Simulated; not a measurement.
# La3GdNi8: the cost of one run

All numbers below are computed with an electronic-structure code (DFT r²SCAN, scalar-relativistic, plane waves, PAW).

2 further runs of the same task are left out: 1 that didn't finish, 1 set aside as unsound or not needed. Runs told in other sessions of the task aren't counted.

### 1 The system as given

The cell holds 12 atoms (GdLa3Ni8): a = 5.140 Å, b = 5.140 Å, c = 7.269 Å, α = 90.00°, β = 90.00°, γ = 90.00°.

As a file:

```
CELL_PARAMETERS angstrom
0.00000 -3.63473 3.63473
0.00000 3.63473 3.63473
-7.26946 0.00000 0.00000
ATOMIC_POSITIONS crystal
La 0.99972 0.50296 0.24940
La 0.50381 0.00070 0.75006
La 0.99822 0.00400 0.50027
Gd 0.50380 0.50642 0.00160
Ni 0.99998 0.25300 0.87768
Ni 0.50642 0.74635 0.37473
Ni 0.99277 0.74489 0.87420
Ni 0.50206 0.25053 0.37430
Ni 0.25256 0.50738 0.62622
Ni 0.74328 0.00784 0.12798
Ni 0.73952 0.50353 0.62362
Ni 0.24447 0.00486 0.12518
```

The host was relaxed before at r²SCAN: a = 7.311 Å, b = 7.311 Å, c = 7.311 Å, α = 90.00°, β = 90.00°, γ = 90.00° (conventional cell), 16.279 Å³/atom.

Earlier runs gave the end members, each relaxed in this structure and run in this supercell:

```
all sites taken by  free energy (eV)  volume (Å³/atom)  gap on the mesh (eV)
                La        -71824.097            16.279                 metal
                Gd        -84151.291            15.206                 metal
```

### 2 3 La, 1 Gd, cell and atoms relaxed

The input, input.yaml:

```yaml
crystal:
  lattice:
    - [0.0, -3.6347276071, 3.6347276071]
    - [0.0, 3.6347276071, 3.6347276071]
    - [-7.2694552143, 0.0, 0.0]
  atoms:
    - { symbol: La, position: [-0.0002780226, 0.5029557279, 0.2494005101] }
    - { symbol: La, position: [0.5038135071, 0.0007007064, 0.750059318] }
    - { symbol: La, position: [-0.0017800373, 0.0040000764, 0.5002672711] }
    - { symbol: Gd, position: [0.503799399, 0.5064216287, 0.0016016153], spin: 7.0 }
    - { symbol: Ni, position: [-2.00229e-05, 0.2529961153, 0.8776801653] }
    - { symbol: Ni, position: [0.5064170915, 0.7463525298, 0.3747342406] }
    - { symbol: Ni, position: [-0.0072331613, 0.7448917949, 0.8741966469] }
    - { symbol: Ni, position: [0.5020556547, 0.2505262154, 0.374302576] }
    - { symbol: Ni, position: [0.2525612065, 0.5073791899, 0.6262165982] }
    - { symbol: Ni, position: [0.7432812608, 0.0078399902, 0.1279785438] }
    - { symbol: Ni, position: [0.7395213918, 0.5035348037, 0.6236182614] }
    - { symbol: Ni, position: [0.2444671366, 0.0048568146, 0.1251758626] }
basis:
  ecutwfc: 500
kpoints:
  mp_grid: { grid: [4, 4, 4] }
hamiltonian:
  xc: r2scan
scf:
  occupations: { method: gaussian, width: 0.05 }
  lower_state_search: "off"
output:
  forces: true
  stress: true
  eigenvalues: true
  populations: true
  hubbard: { sites: [{ species: Gd, l: f }] }
magnetization:
  spin_polarized: true
relax:
  adjacent_minimum: "off"
  f_tol: 0.03
  max_steps: 45
  cell: { stress_tol: 0.2 }
```

The run is started by

```bash
dft run input.yaml --threads 8 --pin off --max-ram 14336MiB --backend cpu --events-out ev --progress --plain --runs-dir out
```

What time and memory should one allow on 8 threads of Intel Xeon Platinum 8259CL at 2.50GHz (Skylake/Cascade Lake), shared host?

About 5.2 min, with a peak of 2.9 GiB.
